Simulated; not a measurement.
# Sr2TaCrO6: one candidate structure

Aim: relax Sr2TaCrO6 from this start, K2NaScF6 type (Fm-3m, No. 225), and see where it ends.

Program: an electronic-structure code. Level of theory: DFT PBE, scalar-relativistic, plane waves, PAW. These are calculated values, not measurements.

## Step 1: The starting structure

The structure is cubic, space group Fm-3m (No. 225). The conventional cell has a = 7.776 Å, b = 7.776 Å, c = 7.776 Å, α = 90.00°, β = 90.00°, γ = 90.00°. Sr (site symmetry -43m) has 12 O at 2.75 Å in its first shell of neighbours. Ta (site symmetry m-3m) is surrounded by 6 O at 2.07 Å. Cr (site symmetry m-3m) is surrounded by 6 O at 1.82 Å. O (site symmetry 4mm) is surrounded by 1 Cr at 1.82 Å and 1 Ta at 2.07 Å.

As a file:

```
Sr Ta Cr O
1.0
     0.00000    3.88777    3.88777
     3.88777    0.00000    3.88777
     3.88777    3.88777    0.00000
Sr Ta Cr O
2 1 1 6
Cartesian
  1.9439 1.9439 1.9439
  5.8317 5.8317 5.8317
  3.8878 3.8878 3.8878
  0.0000 0.0000 0.0000
  1.8210 3.8878 3.8878
  3.8878 1.8210 3.8878
  5.9545 3.8878 3.8878
  3.8878 5.9545 3.8878
  3.8878 3.8878 1.8210
  3.8878 3.8878 5.9545
```

## Step 2: Probe: one point at the start

Contents of input.yaml:

```yaml
crystal:
  lattice:
    - [0.0, 3.8877707564, 3.8877707564]
    - [3.8877707564, 0.0, 3.8877707564]
    - [3.8877707564, 3.8877707564, 0.0]
  atoms:
    - { symbol: Sr, position: [0.25, 0.25, 0.25] }
    - { symbol: Sr, position: [0.75, 0.75, 0.75] }
    - { symbol: Ta, position: [0.5, 0.5, 0.5] }
    - { symbol: Cr, position: [0.0, 0.0, 0.0], spin: 3.0 }
    - { symbol: O, position: [0.7658, 0.2342, 0.2342] }
    - { symbol: O, position: [0.2342, 0.7658, 0.2342] }
    - { symbol: O, position: [0.2342, 0.7658, 0.7658] }
    - { symbol: O, position: [0.7658, 0.2342, 0.7658] }
    - { symbol: O, position: [0.2342, 0.2342, 0.7658] }
    - { symbol: O, position: [0.7658, 0.7658, 0.2342] }
basis:
  ecutwfc: 420
kpoints:
  mp_grid: { grid: [4, 4, 4] }
hamiltonian:
  xc: pbe
scf:
  occupations: { method: gaussian, width: 0.1 }
  lower_state_search: "off"
output:
  forces: true
  stress: true
  eigenvalues: true
  populations: true
magnetization:
  spin_polarized: true
```

On the command line:

```sh
dft run input.yaml --threads 1 --pin off --max-ram 2560MiB --backend cpu --events-out ev --progress --plain --runs-dir out
```

What it wrote, shortened:

```text
Warning: RAYON_NUM_THREADS=1 ignored (pool sized by the plan → 1); use --threads N
[...]
Pseudopotentials: kind: paw
Pseudopotential: Sr, paw, valence charge 10, recommended cutoff 420 eV (normal), Sr.paw
Pseudopotential: Ta, paw, valence charge 13, recommended cutoff 420 eV (normal), Ta.paw
Pseudopotential: Cr, paw, valence charge 14, recommended cutoff 420 eV (normal), Cr.paw
Pseudopotential: O, paw, valence charge 6, recommended cutoff 420 eV (normal), O.paw
Functional definition: PBE
[...]
Crystal: 10 atoms, lattice volume = 117.525 Å³
Basis set: ecut = 420 eV, 2277 PW (Γ), exchange–correlation on 80×80×80 points (8 copies of the dense FFT grid, shifted against one another)
[...]
  atom   7  O     -4.43599467    -0.00000000     0.00000000
  atom   8  O      0.00000000    -4.43599467     0.00000000
[...]
--- Stress (GPa, compression-positive) ---
        9.951585      -0.000000      -0.000000
       -0.000000       9.951585       0.000000
        0.000000       0.000000       9.951585
  P = ⅓ Tr σ = 9.9516 GPa (99.516 kbar)
--- Band table (eV; the first three rows and the last of 16) ---
[...]
--- Löwdin populations: 10 sites ---
  site symbol       q [e]    m [muB]
     0     Sr      8.2591     0.0144
     1     Sr      8.2591     0.0144
     2     Ta     11.7103     0.1762
     3     Cr     12.9060     2.1604
     4      O      6.8573     0.0346
     5      O      6.8573     0.0346
     6      O      6.8573     0.0346
     7      O      6.8573     0.0346
     8      O      6.8573     0.0346
     9      O      6.8573     0.0346
  spilling = 0.008697 (of n_electrons = 83.000000)
```

Run time: 14 s. Hardware: 1 thread of Arm Neoverse V1, shared host; peak memory 0.45 GiB.

By site:

```
atom  moment in the atom's sphere (μB)  Löwdin electrons
 Sr1                              0.01              8.26
 Sr2                              0.01              8.26
 Ta3                              0.06             11.71
 Cr4                              1.80             12.91
  O5                              0.02              6.86
  O6                              0.02              6.86
  O7                              0.02              6.86
  O8                              0.02              6.86
  O9                              0.02              6.86
 O10                              0.02              6.86
```

The Löwdin counts miss 0.72 of the 83 electrons, which the atomic orbitals do not span, so they are no charges.

From the probe: pressure 10.0 GPa, largest force 4.44 eV/Å, gap on this mesh none (metal). With stress or forces this large, a rough relaxation on a coarse mesh goes ahead of the careful one.

## Step 3: A loose first relaxation

Edit input.yaml of step 2 so:

```diff
@@ -9,3 +9,3 @@
     - { symbol: Ta, position: [0.5, 0.5, 0.5] }
-    - { symbol: Cr, position: [0.0, 0.0, 0.0], spin: 3.0 }
+    - { symbol: Cr, position: [0.0, 0.0, 0.0], spin: 1.98 }
     - { symbol: O, position: [0.7658, 0.2342, 0.2342] }
@@ -32 +32,6 @@
   spin_polarized: true
+relax:
+  adjacent_minimum: "off"
+  f_tol: 0.04
+  max_steps: 70
+  cell: { stress_tol: 0.4 }
```

On the command line:

```sh
dft run input.yaml --threads 1 --pin off --max-ram 2560MiB --backend cpu --events-out ev --progress --plain --runs-dir out
```

What it wrote:

```text
Warning: RAYON_NUM_THREADS=1 ignored (pool sized by the plan → 1); use --threads N
Engine: dft, aarch64-unknown-linux-gnu
[... 6 set-up lines as earlier in the session ...]
  parameter kappa = 0.804
  parameter beta = 0.06672455060314922
  exchange = pbe_x(kappa = kappa, mu = beta*pi^2/3)
  correlation = pbe_c(beta = beta)
Crystal: 10 atoms, lattice volume = 117.525 Å³
Basis set: ecut = 420 eV, 2277 PW (Γ), exchange–correlation on 80×80×80 points (8 copies of the dense FFT grid, shifted against one another)
Bands: 53, of which v1, the nominal top of the filled ones, is band 42 counted from 1 (41 counted from 0)
Symmetry: 48 space group operations
Space group: Fm-3m (ITA 225), of the structure as read, at distance tolerance 4.9e-5 Å
Magnetic group: BNS 225.116 (UNI 1618), of the structure as read, at distance tolerance 4.9e-5 Å
k-points: 8 of 64
Non-local potential: Sr, projectors of the file, l = 0: 3, l = 1: 2, l = 2: 2
Non-local potential: Ta, projectors of the file, l = 0: 3, l = 1: 2, l = 2: 2, l = 3: 1
Non-local potential: Cr, projectors of the file, l = 0: 3, l = 1: 2, l = 2: 3, l = 3: 1
Non-local potential: O, projectors of the file, l = 0: 2, l = 1: 2, l = 2: 1
PAW form: soft (Blöchl's): semilocal exchange-correlation on the pseudo side does not see the compensation charge
PAW one-centre angular grid: Sr, 110 points (default); XC on 64 Gauss nodes
PAW one-centre angular grid: Ta, 590 points (default); XC on 64 Gauss nodes
PAW one-centre angular grid: Cr, 590 points (default); XC on 64 Gauss nodes
PAW one-centre angular grid: O, 110 points (default); XC on 64 Gauss nodes
Initial density: superposition of atomic densities (chi_scale 0.1, normalization cell, long waves kept (reshape's long-wave potential 0.00 eV rms))
Starting moments: Σ|m| = 1.98 μB on 1 of 10 sites
Initial wavefunctions: pseudopotential atomic-orbital guess
Functional: x = pbe(κ = 0.804, μ = 0.2195149727645171), c = pbe(β = 0.06672455060314922)
SCF iter   1: F=—  HF=-23816.221016 eV  |F-HF|=—  |Δ(HF+E_count)|=         —  Δρ=9.69e-2 (↑9.69e-2 ↓3.19e-2)  dr2=2.62e1  dr2_m=1.69e0  M=0.730 μB ∫|m|=0.962 μB  β_m=0.30  ethr=3.10e-3  ⟨swp⟩=11.1  Hψ=4305  notcnv=0
preconditioner: auto → Kerker (q_TF=auto, 2.575 Å⁻¹)  [metal: Δε(μ)=0.035 eV  Ē_g=13.673 eV  σ=0.100 eV  W_gap=0.20  n_scr=26 (ndim 8)  ℏωp=27.2 eV  f_vac=0.000  D(μ)=3.44/eV (n_scr^D=26)]
spin=Collinear: Kerker preconditioning applied to the charge; magnetization (m = ρ↑ − ρ↓) channel mixes plain (no charge-response kernel on spin).
SCF iter   2: F=—  HF=-23815.038219 eV  |F-HF|=—  |Δ(HF+E_count)|=    1.18e0  Δρ=4.85e-2 (↑4.85e-2 ↓2.55e-2)  dr2=4.44e0  dr2_m=5.64e-1  M=2.607 μB ∫|m|=2.662 μB  β_m=1.00  ethr=3.10e-3  ⟨swp⟩=4.0  Hψ=1945  notcnv=0  defer=60
preconditioner: auto → Resta (q_TF=auto, 2.575 Å⁻¹)  ε∞=5.2  [insulator: Δε(μ)=0.151 eV  Ē_g=13.232 eV  σ=0.100 eV  W_gap=0.70  n_scr=26 (ndim 8)  ℏωp=27.2 eV  f_vac=0.000  D(μ)=2.10/eV (n_scr^D=14)  ε∞_Penn≈5.2]
spin=Collinear: Resta preconditioning applied to the charge; magnetization (m = ρ↑ − ρ↓) channel mixes plain (no charge-response kernel on spin).
SCF iter   3: F=—  HF=-23814.544822 eV  |F-HF|=—  |Δ(HF+E_count)|=   4.93e-1  Δρ=1.77e-2 (↑1.77e-2 ↓1.67e-2)  dr2=1.36e0  dr2_m=8.86e-3  M=2.627 μB ∫|m|=2.701 μB  β_m=1.00  ethr=3.10e-3  ⟨swp⟩=2.9  Hψ=1432  notcnv=0  defer=73
SCF iter   4: F=—  HF=-23814.610926 eV  |F-HF|=—  |Δ(HF+E_count)|=   6.61e-2  Δρ=4.56e-2 (↑4.56e-2 ↓1.18e-2)  dr2=4.85e0  dr2_m=4.95e-1  M=1.715 μB ∫|m|=1.856 μB  β_m=0.30  ethr=1.64e-3  ⟨swp⟩=4.1  Hψ=1701  notcnv=0  defer=76
SCF iter   5: F=—  HF=-23814.362998 eV  |F-HF|=—  |Δ(HF+E_count)|=   2.48e-1  Δρ=5.96e-3 (↑4.75e-3 ↓5.96e-3)  dr2=6.88e-2  dr2_m=1.44e-2  M=2.577 μB ∫|m|=2.643 μB  β_m=1.00  ethr=1.64e-3  ⟨swp⟩=3.0  Hψ=1105  notcnv=0  defer=76
SCF iter   6: F=—  HF=-23814.425839 eV  |F-HF|=—  |Δ(HF+E_count)|=   6.28e-2  Δρ=7.97e-3 (↑7.97e-3 ↓1.68e-3)  dr2=1.46e-1  dr2_m=1.25e-2  M=2.640 μB ∫|m|=2.719 μB  β_m=1.00  ethr=8.29e-5  ⟨swp⟩=2.9  Hψ=1693  notcnv=0  defer=73
SCF iter   7: F=—  HF=-23814.434477 eV  |F-HF|=—  |Δ(HF+E_count)|=   8.64e-3  Δρ=2.38e-3 (↑2.38e-3 ↓1.62e-3)  dr2=3.10e-2  dr2_m=2.51e-4  M=2.637 μB ∫|m|=2.717 μB  β_m=1.00  ethr=8.29e-5  ⟨swp⟩=2.5  Hψ=1041  notcnv=0  defer=77
SCF iter   8: F=—  HF=-23814.450609 eV  |F-HF|=—  |Δ(HF+E_count)|=   1.61e-2  Δρ=3.76e-4 (↑3.76e-4 ↓3.00e-4)  dr2=1.67e-4  dr2_m=6.03e-5  M=2.631 μB ∫|m|=2.711 μB  β_m=0.30  ethr=3.73e-5  ⟨swp⟩=2.2  Hψ=1034  notcnv=0  defer=77
Mixer restart at iter 8: flushing history
spin-set hold released at iteration 8 (site moments contracting): the magnetisation degrees of freedom join the quasi-Newton model from the next iteration; the mixer history was flushed
SCF iter   9: F=—  HF=-23814.460594 eV  |F-HF|=—  |Δ(HF+E_count)|=   9.98e-3  Δρ=2.80e-4 (↑2.80e-4 ↓2.48e-4)  dr2=1.52e-4  dr2_m=3.82e-5  M=2.635 μB ∫|m|=2.716 μB  β_m=0.65  ethr=2.01e-7  ⟨swp⟩=2.1  Hψ=1417  notcnv=0  defer=77
SCF iter  10: F=—  HF=-23814.471329 eV  |F-HF|=—  |Δ(HF+E_count)|=   1.07e-2  Δρ=6.45e-4 (↑3.48e-4 ↓6.45e-4)  dr2=1.54e-3  dr2_m=3.44e-5  M=2.648 μB ∫|m|=2.730 μB  β_m=0.58  ethr=1.84e-7  ⟨swp⟩=2.8  Hψ=1582  notcnv=0  defer=77
SCF iter  11: F=—  HF=-23814.471189 eV  |F-HF|=—  |Δ(HF+E_count)|=   1.40e-4  Δρ=7.00e-4 (↑7.00e-4 ↓2.61e-4)  dr2=3.36e-4  dr2_m=2.39e-4  M=2.656 μB ∫|m|=2.739 μB  β_m=0.77  ethr=1.84e-7  ⟨swp⟩=2.2  Hψ=1442  notcnv=0  defer=77
SCF iter  12: F=—  HF=-23814.471206 eV  |F-HF|=—  |Δ(HF+E_count)|=   1.69e-5  Δρ=2.91e-4 (↑2.91e-4 ↓5.80e-5)  dr2=8.10e-5  dr2_m=3.00e-5  M=2.656 μB ∫|m|=2.740 μB  β_m=0.81  ethr=1.84e-7  ⟨swp⟩=1.8  Hψ=858  notcnv=0  defer=77
SCF iter  13: F=—  HF=-23814.470922 eV  |F-HF|=—  |Δ(HF+E_count)|=   2.84e-4  Δρ=2.84e-5 (↑2.84e-5 ↓1.26e-5)  dr2=8.52e-7  dr2_m=2.49e-7  M=2.655 μB ∫|m|=2.740 μB  β_m=0.80  ethr=9.76e-8  ⟨swp⟩=2.0  Hψ=1389  notcnv=0  defer=77
SCF iter  14: F=—  HF=-23814.470922 eV  |F-HF|=—  |Δ(HF+E_count)|=   8.13e-8  Δρ=1.26e-5 (↑9.31e-6 ↓1.26e-5)  dr2=4.46e-7  dr2_m=1.46e-8  M=2.655 μB ∫|m|=2.740 μB  β_m=0.68  ethr=1.03e-9  ⟨swp⟩=2.0  Hψ=1280  notcnv=0  defer=77
SCF iter  15: F=-23814.470922 eV  HF=-23814.470922 eV  |F-HF|=1.18e-9  |Δ(HF+E_count)|=   8.64e-8  Δρ=2.60e-6 (↑2.10e-6 ↓2.60e-6)  dr2=8.82e-9  dr2_m=3.00e-9  M=2.655 μB ∫|m|=2.740 μB  ethr=1.20e-10  ⟨swp⟩=12.8  Hψ=4104  notcnv=0
SCF 1 converged in 15 iterations: F = -23814.470922 eV  dr2 = 8.82e-9
relax step   1: F+E_penalty+E_count = -23814.47092200 eV  Δ(F+E_penalty+E_count) = +0.000e0 eV  max|allowed force component| = 4.436e0 eV/Å  Δτ_max = 0.0000 Å  P = +9.952 GPa  Ω = 117.525 Å³  (15 SCF iters, dr2 threshold 1.00e-7 eV, accepted)
[... from here on, the SCF cycles and remarks between the steps are left out ...]
relax step   2: F+E_penalty+E_count = -23815.85365312 eV  Δ(F+E_penalty+E_count) = -1.383e0 eV  max|allowed force component| = 1.540e0 eV/Å  Δτ_max = 0.0743 Å  P = +9.779 GPa  Ω = 118.013 Å³  energy of the carried Pulay correction = -1.873e-3 eV  (9 SCF iters, dr2 threshold 1.00e-6 eV, accepted)
relax step   3: F+E_penalty+E_count = -23816.21410499 eV  Δ(F+E_penalty+E_count) = -3.605e-1 eV  max|allowed force component| = 1.788e-1 eV/Å  Δτ_max = 0.0409 Å  P = -1.352 GPa  Ω = 125.703 Å³  energy of the carried Pulay correction = -3.040e-2 eV  (7 SCF iters, dr2 threshold 1.00e-6 eV, accepted)
relax step   4: F+E_penalty+E_count = -23816.22192005 eV  Δ(F+E_penalty+E_count) = -7.815e-3 eV  max|allowed force component| = 8.377e-2 eV/Å  Δτ_max = 0.0051 Å  P = +0.364 GPa  Ω = 124.767 Å³  energy of the carried Pulay correction = -2.702e-2 eV  (5 SCF iters, dr2 threshold 1.00e-6 eV, accepted)
relax step   5: F+E_penalty+E_count = -23816.22196128 eV  Δ(F+E_penalty+E_count) = -4.124e-5 eV  max|allowed force component| = 5.059e-4 eV/Å  Δτ_max = 0.0018 Å  P = -0.002 GPa  Ω = 124.934 Å³  energy of the carried Pulay correction = -2.763e-2 eV  (4 SCF iters, dr2 threshold 4.39e-7 eV, accepted)
relax step   6: F+E_penalty+E_count = -23816.25946034 eV  Δ(F+E_penalty+E_count) = -3.750e-2 eV  max|allowed force component| = 1.389e-3 eV/Å  Δτ_max = 0.0000 Å  P = +0.496 GPa  Ω = 124.934 Å³  stress off target by 4.96e-1 GPa  SCF on the basis re-selected at this cell (its energy is not comparable with the rows above)  (6 SCF iters)
relax step   7: F+E_penalty+E_count = -23816.25879891 eV  Δ(F+E_penalty+E_count) = +6.614e-4 eV  max|allowed force component| = 1.717e-3 eV/Å  Δτ_max = 0.0004 Å  P = +0.034 GPa  Ω = 125.269 Å³  energy of the carried Pulay correction = -1.215e-3 eV  (4 SCF iters, dr2 threshold 6.15e-7 eV, accepted)
relax step   8: F+E_penalty+E_count = -23816.25889612 eV  Δ(F+E_penalty+E_count) = -9.721e-5 eV  max|allowed force component| = 1.621e-3 eV/Å  Δτ_max = 0.0000 Å  P = +0.042 GPa  Ω = 125.269 Å³  stress off target by 4.19e-2 GPa  SCF on the basis re-selected at this cell (its energy is not comparable with the rows above)  (5 SCF iters)
basis re-selected at this cell: Δ(F+E_penalty+E_count) = -9.721e-5 eV, ΔP = +0.008 GPa vs the last step (what re-selecting the basis moved, of the pressure what is left beyond the Pulay correction that the steps carried, after the strain that the cell walked since its last selection, with what the two solves' SCF thresholds leave and, on support functions, any second-order correction that the steps lacked; it is no measure of the basis error at this ecutwfc). This SCF's stress stands 4.19e-2 GPa from its target on what of the cell is left free (relax.cell.stress_tol is 4.00e-1 GPa) and its largest allowed force component is 1.62e-3 eV/Å (relax.f_tol is 4.00e-2 eV/Å): within both
SCF converged after 5 iterations
Magnetization: 3.0000 μB (43.0000 up, 40.0000 down)
Absolute magnetization: 3.1544 μB (∫|ρ↑−ρ↓|, with the PAW one-centre terms)
Spin contamination: 0.0151 ħ² per cell (⟨S²⟩ above its minimum at these occupations)
Per-site moments (μB) at R_I (Å): [(0.003354758560943487, 1.1583695591382386), (0.0033547585609436034, 1.1583695591382386), (0.027283086257008614, 0.8207372381141345), (2.2841780554152593, 0.817443046600393), (0.016581884134287406, 0.817443046600393), (0.016581884134287562, 0.8174430466003931), (0.016581884134287475, 0.8174430466003934), (0.016581884134287486, 0.8174430466003934), (0.016581884134287538, 0.817443046600393), (0.016581884134287572, 0.8174430466003934)]
Free energy (F): -23816.258896 eV
Harris-Foulkes:  -23816.258896 eV  (|F-HF|=3.67e-8)
Internal energy: -23816.258896 eV  (E = F + TS)
E sigma→0 (E₀):  -23816.258896 eV
Fermi energy:    12.249561 eV
--- Per-component energies (eV) ---
  E_band       = -483.678259
  E_kinetic    = 2249.084906
  E_local      = -5572.050053  (includes V_loc(G=0)·N_el)
  E_nonlocal   = 785.594496
  E_hartree    = 1987.520508
  E_xc         = -1150.187892
  E_vxc        = -1274.754577  (∫ρ·V_xc dr)
  E_paw        = -15929.586624  (= ΣΔE_a)
  E_vpaw       = -646.610298  (= ΣTr[D̂ρ^β])
  E_aug_tail   = 0.015002  (compensation charges beyond the density's cutoff)
  E_ewald      = -6186.649239
  E_smearing   = -0.000000  (= −TS)
  E_closure    = -0.000000  (closes the sum)
  Σ components = -23816.258896   (vs F -23816.258896, Δ=0.00e0)
--- Forces (eV/Å), atoms counted from 1 ---
  atom   1  Sr    -0.00000000    -0.00000000    -0.00000000
  atom   2  Sr     0.00000000     0.00000000     0.00000000
  atom   3  Ta     0.00000000    -0.00000000     0.00000000
  atom   4  Cr     0.00000000    -0.00000000     0.00000000
  atom   5  O      0.00162089    -0.00000000     0.00000000
  atom   6  O      0.00000000     0.00162089    -0.00000000
  atom   7  O     -0.00162089     0.00000000     0.00000000
  atom   8  O      0.00000000    -0.00162089    -0.00000000
  atom   9  O     -0.00000000    -0.00000000     0.00162089
  atom  10  O      0.00000000     0.00000000    -0.00162089
  max |Σ_I F_I| component: 1.02e-17 eV/Å
--- Stress (GPa, compression-positive) ---
        0.041906      -0.000000      -0.000000
       -0.000000       0.041906       0.000000
       -0.000000      -0.000000       0.041906
  P = ⅓ Tr σ = 0.0419 GPa (0.419 kbar)
--- Band table (eV; the first three rows and the last of 16) ---
  k-point 0 ↑: bands = ["-61.2108", "-57.2129", "-32.5561", "-32.5561", "-32.5561", "-23.8419", "-23.8419", "-23.8419", "-22.7840", "-22.7357", "-7.4700", "-6.5110", "-6.5110", "-6.0214", "-6.0214", "-6.0214", "-4.9935", "-4.9935", "-4.9935", "-4.7678", "-4.7678", "-4.7678", "4.7412", "5.5322", "5.5322", "6.0821", "6.0821", "6.0821", "7.2100", "7.2100", "7.2100", "8.8778", "8.8778", "8.8778", "9.5559", "9.5559", "9.5559", "9.9857", "9.9857", "9.9857", "10.5790", "10.5790", "10.5790", "13.4661", "13.4661", "14.6602", "14.6602", "14.6602", "15.4230", "15.4230", "15.6563", "16.7610", "16.7610"]
[... 3 lines left out ...]
--- Relaxed structure (6 steps of the walk, 6 accepted, 2 SCFs on fresh bases) ---
  F+E_penalty+E_count = -23816.25889612 eV   max|allowed force component| = 1.621e-3 eV/Å   (the final SCF, on the basis selected at the relaxed cell)
  cell:  # Å, volume = 125.2689 Å³
    - [1.8789183993073748e-34, 3.9713461447624914, 3.9713461447624914]
    - [3.9713461447624914, 1.4298887805136127e-33, 3.9713461447624914]
    - [3.9713461447624914, 3.9713461447624914, 9.744899012912818e-34]
  atoms:
    - { symbol: Sr, position: [0.24999999999999997, 0.24999999999999997, 0.24999999999999997] }
    - { symbol: Sr, position: [0.7499999999999999, 0.7499999999999999, 0.7499999999999999] }
    - { symbol: Ta, position: [0.49999999999999994, 0.49999999999999994, 0.49999999999999994] }
    - { symbol: Cr, position: [9.370200888399491e-19, -1.7848001692189365e-19, -5.354400507656846e-19] }
    - { symbol: O, position: [0.7505027211510964, 0.24949727884890344, 0.24949727884890344] }
    - { symbol: O, position: [0.24949727884890344, 0.7505027211510964, 0.24949727884890344] }
    - { symbol: O, position: [0.24949727884890338, 0.7505027211510965, 0.7505027211510964] }
    - { symbol: O, position: [0.7505027211510965, 0.24949727884890338, 0.7505027211510964] }
    - { symbol: O, position: [0.2494972788489034, 0.2494972788489034, 0.7505027211510965] }
    - { symbol: O, position: [0.7505027211510965, 0.7505027211510965, 0.24949727884890338] }
--- Löwdin populations: 10 sites ---
  site symbol       q [e]    m [muB]
     0     Sr      8.2627     0.0083
     1     Sr      8.2627     0.0083
     2     Ta     11.5698     0.0962
     3     Cr     12.8568     2.6724
     4      O      6.8902     0.0252
     5      O      6.8902     0.0252
     6      O      6.8902     0.0252
     7      O      6.8902     0.0252
     8      O      6.8902     0.0252
     9      O      6.8902     0.0252
  spilling = 0.008512 (of n_electrons = 83.000000)
```

Run time: 74 s. Hardware: 1 thread of Arm Neoverse V1, shared host; peak memory 0.48 GiB.

Relaxation path:

```csv
step,energy from step 1 (eV/cell),largest force component (eV/Å),pressure (GPa),volume (Å³)
1,0.0000,4.4361,9.95,117.53
2,-1.3827,1.5399,9.78,118.01
3,-1.7432,0.1788,-1.35,125.70
4,-1.7510,0.0838,0.36,124.77
5,-1.7510,0.0005,0.00,124.93
6,-1.7885,0.0014,0.50,124.93
7,-1.7879,0.0017,0.03,125.27
8,-1.7880,0.0016,0.04,125.27
```

Step 1 is the start. Steps 6, 8 each repeat the geometry before them on a plane-wave basis chosen anew, so the energy can jump there without any move.

Lengths and angles in the start's conventional setting:

|  | before | after | change |
| --- | --- | --- | --- |
| a (Å) | 7.776 | 7.943 | +2.1 % |
| b (Å) | 7.776 | 7.943 | +2.1 % |
| c (Å) | 7.776 | 7.943 | +2.1 % |
| volume (Å³/atom) | 11.75 | 12.53 | +6.6 % |
| shortest distance (Å) | 1.821 | 1.982 | +8.8 % |
| space group (0.01 Å) | Fm-3m | Fm-3m | same |

Forces and stress were held to the start's 48 operations: a distortion of lower symmetry was not tested.

By site:

```
atom  moment in the atom's sphere (μB)  Löwdin electrons
 Sr1                              0.00              8.26
 Sr2                              0.00              8.26
 Ta3                              0.03             11.57
 Cr4                              2.28             12.86
  O5                              0.02              6.89
  O6                              0.02              6.89
  O7                              0.02              6.89
  O8                              0.02              6.89
  O9                              0.02              6.89
 O10                              0.02              6.89
```

The Löwdin counts miss 0.71 of the 83 electrons, which the atomic orbitals do not span, so they are no charges.

(Continued in part 2 of 2.)
